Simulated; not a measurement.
The elements of this relaxed trial crystal are hidden behind letters.

```
lattice vectors (Å)
   3.2735    0.0000    0.0000
  -1.6367    2.8349    0.0000
   0.0000    0.0000   13.2067
fractional positions
X 0.6667 0.3333 0.7967
X 0.3333 0.6667 0.6054
X 0.3333 0.6667 0.2033
X 0.6667 0.3333 0.3946
X 0.0000 0.0000 0.0000
Z 0.0000 0.0000 0.6978
Z 0.0000 0.0000 0.3022
```

Theory: DFT PBE, scalar-relativistic, plane waves, PAW. Settings of the last relaxation (7-atom cell): 420 eV, 12×12×4 k points, Gaussian smearing of 0.10 eV, no spin polarisation.

```
Space group                                : P-3m1 (No. 164)
Conventional cell                          : a = 3.273 Å, c = 13.207 Å
Volume per atom                            : 17.51 Å³
Density                                    : 6.56 g/cm³
Energy over the elements                   : −1.00 eV/atom
Gap on the 12×12×4 mesh of the 7-atom cell : 0 eV (a metal)
```

Energies are uncorrected and count from the elements' standard states at the same level.

Task: X is a d-block element of period 5 and Z is a p-block element of period 2. Which elements are they?

Result: X = Zr, Z = N, so the formula is Zr5N2. Density times volume gives a mean mass of 6.56 × 17.51/1.6605 = 69.2 u per atom, and this set has 69.2 u. Among the elements that the hints allow, noble gases aside, only these give it. Zr on a site of symmetry 3m has 3 N at 2.30 Å and 12 Zr at 3.15–3.28 Å; Zr on a second site of symmetry 3m is surrounded by 3 N at 2.25 Å and 12 Zr at 3.15–3.36 Å; N has 6 Zr at 2.25–2.30 Å; 1 more site not described.

A later test with randomly moved atoms came back to the same energy, though modes that don't fit the test's cell weren't probed.

Wall times with 7 atoms in the input, where recorded: PBE single point, 11 s; PBE cell relaxation (2 runs), 16 to 88 s each. They ran on one thread of Intel Xeon 6975P-C (Granite Rapids). Launch command: `dft run input.yaml --threads 1 --pin off --max-ram 2560MiB --backend cpu --events-out ev --progress --plain --runs-dir out`. The times give a sense of scale, and aren't a controlled comparison. The hosts were shared with other jobs. The program was a development build.
